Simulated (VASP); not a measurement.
GaN, 2 atoms in the cell. The cell holds a slab with vacuum, 2 atoms: a = 3.134 Å, b = 3.134 Å, c = 21.986 Å, α = 90.00°, β = 90.00°, γ = 120.00°. The cell was built by a generator and needn't be a form met in nature.

```yaml
Program: VASP 6.6.1
Task: work function
Functional: PBE
Dispersion: D3(BJ)
Potentials_or_basis: VASP PAW PBE potentials, release 64 (Ga_d, N)
Cutoff: 520 eV
k_mesh: 12 × 12 × 1
Occupations: gaussian, width 0.04 eV
Spin: no spin polarisation
Dipole_correction: yes
Further_INCAR_settings: ALGO = Fast; EDIFF = 1e-07
```

Potentials or basis: VASP PAW PBE potentials, release 64 (Ga_d, N).

Command:

```bash
$ cat potpaw_PBE.64/Ga_d/POTCAR potpaw_PBE.64/N/POTCAR > POTCAR
$ mpirun -np 1 vasp_std > vasp.out
```

Hardware: 1 thread of AMD EPYC 9R14 (Zen 4), with other jobs on the host.

Estimate the wall time of this run.

It took 54 s on 1 thread of AMD EPYC 9R14 (Zen 4), on a shared host, peak memory 0.26 GiB. Counts: scf iterations 22, k points 19.
